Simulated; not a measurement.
## LaSi2Ir2: rattling a relaxed structure

The cell was reached from a generator's guess, though it ends in a space group that the part of the Crystallography Open Database at hand lists for this formula.

These are results of an electronic-structure code, DFT PBE, scalar-relativistic, plane waves, PAW, not measurements. Cutoff 420 eV; k points 10×10×10 on the computed 5-atom cell (Γ-centred); Gaussian smearing, width 0.10 eV; no spin polarisation.

The cell below (5 atoms, space group I4/mmm (No. 139)) is relaxed within its symmetry.

```
CELL_PARAMETERS angstrom
-2.07091 2.07091 5.18267
2.07091 -2.07091 5.18267
2.07091 2.07091 -5.18267
ATOMIC_POSITIONS crystal
La 0.00000 0.00000 0.00000
Si 0.37240 0.37240 0.00000
Si 0.62760 0.62760 0.00000
Ir 0.75000 0.25000 0.50000
Ir 0.25000 0.75000 0.50000
```

For the test a repeat of it with 10 atoms (edges 4.14, 5.95, 8.28 Å) was strained at random (σ = 1.5 % a component), the atoms were moved at random (σ = 0.05 Å), and all was relaxed again on a coarse 6×6×4 mesh (in the run’s order of axes) with 0.20 eV smearing, with no symmetry imposed.

Spin–orbit coupling, which can matter for Ir, is left out.

Task: What happens?

Result: It returns, within 1 meV/atom of the unmoved cell on that mesh and with the same symmetry when read at 0.1 Å. So it is stable against the distortions that fit this cell and that this random move excites. Modes that don't fit the cell aren't tested.

Wall times, where recorded: PBE single point (10 atoms), 70 s; PBE cell relaxation (2 runs, 5 to 10 atoms), 3.5 to 14 min each. They ran on one thread of Intel Xeon at 2.5 GHz (Skylake/Cascade Lake). Launch command: `dft run input.yaml --threads 1 --pin off --max-ram 2560MiB --backend cpu --events-out ev --progress --plain --runs-dir out`. The times give a sense of scale, and aren't a controlled comparison. The hosts were shared, and the program was a development build.
